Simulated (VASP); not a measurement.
Here is a VASP 6.6.1 calculation.

File POSCAR:

```
GeH
1.0
    4.0437900000      0.0000000000      0.0000000000
   -2.0218950000      3.5020250000      0.0000000000
    0.0000000000      0.0000000000      4.9830790000
Ge H
2 2
Direct
    0.3333330000      0.6666670000      0.5732460000
    0.6666670000      0.3333330000      0.4267540000
    0.3333330000      0.6666670000      0.8843830000
    0.6666670000      0.3333330000      0.1156160000
```

INCAR.step1

```
AGGAC = 0.0
ALGO = Normal
EDIFF = 1E-8
EDIFFG = -0.002
ENCUT = 600
GGA = MK
IBRION = 2
ISIF = 3
ISMEAR = 0
LASPH = True
LCHARG = False
LREAL = False
LUSE_VDW = True
LWAVE = False
NELM = 80
NSW = 40
PARAM1 = 0.1234
PARAM2 = 1.0
PREC = Accurate
SIGMA = 0.05
```

The input INCAR.step2:

```
AGGAC = 0.0
ALGO = Normal
EDIFF = 1E-8
ENCUT = 600
GGA = MK
IBRION = 6
ISIF = 2
ISMEAR = 0
LASPH = True
LCHARG = False
LREAL = False
LUSE_VDW = True
LWAVE = False
NELM = 80
NFREE = 2
NSW = 1
PARAM1 = 0.1234
PARAM2 = 1.0
POTIM = 0.015
PREC = Accurate
SIGMA = 0.05
```

KPOINTS

```
k-points
0
Gamma
  9 9 6
```

Potentials or basis: VASP PAW PBE potentials, release 64 (Ge_d, H).

Command:

```bash
$ cat potpaw_PBE.64/Ge_d/POTCAR potpaw_PBE.64/H/POTCAR > POTCAR
$ cp INCAR.step1 INCAR
$ mpirun -np 1 vasp_std > vasp.out
$ cp CONTCAR POSCAR
$ cp INCAR.step2 INCAR
$ mpirun -np 1 vasp_std > vasp.out
```

Task: Predict the highest phonon frequency at Γ, LO-TO splitting left out.

Result: 2020 cm⁻¹.

Phonon frequencies in cm⁻¹ (negative: imaginary):
| q point | frequencies |
| --- | --- |
| (0.000, 0.000, 0.000) | 0 0 0 223 290 290 449 449 680 680 2001 2020 |

Time and hardware: the optB86b-vdW phonon run behind this needed 34 min on one MPI rank of AMD EPYC 7R43 (Zen 3). The host was shared with other jobs.
